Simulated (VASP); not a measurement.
Crystal: SiS2.

```
CELL_PARAMETERS angstrom
3.28114 0.00000 0.00000
-1.64057 2.84155 0.00000
0.00000 0.00000 5.89254
ATOMIC_POSITIONS crystal
Si 0.00000 0.00000 0.00000
S 0.33333 0.66667 0.22289
S 0.66667 0.33333 0.77711
```

The cell was built by a generator and needn't be a form met in nature.

Base run:

* Program: VASP 6.6.1
* Functional: PBE
* Potentials or basis: VASP PAW PBE potentials, release 64 (Si, S)
* Cutoff: 520 eV
* k mesh: 6 × 6 × 4
* Occupations: gaussian, width 0.01 eV
* Spin: no spin polarisation

Its results: band gap on the k mesh 1.39 eV, indirect (least direct gap 1.96 eV); pressure 2.3 GPa; largest force 0.102 eV/Å.

Problem. The run is repeated on the same cell with these changes: functional from PBE to HSE06; k mesh from 6 × 6 × 4 to 6 × 6 × 2. What comes out?

Solution. Band gap on the k mesh 2.24 eV, indirect (least direct gap 2.85 eV); pressure -1.1 GPa; largest force 0.335 eV/Å.

Several settings changed at once, so the effect can't be laid on one alone.

Caveats: some runs use coarse meshes; this functional lacks dispersion, which binds the layers, so the pressure and a relaxed spacing across them are unreliable; the PAW data sets were made with another functional, which shifts forces and pressure a little (some runs).

A k mesh can miss the band edges.

Wall time of the runs with 3 atoms in the input: PBE single point, 9.9 s; HSE06 single point, 7.2 min. They ran on one MPI rank of AMD EPYC 9R45 (Zen 5). Launch command: `mpirun -np 1 vasp_std > vasp.out`. The times give a sense of scale, and aren't a controlled comparison. The hosts were shared with other jobs, which can slow a run.
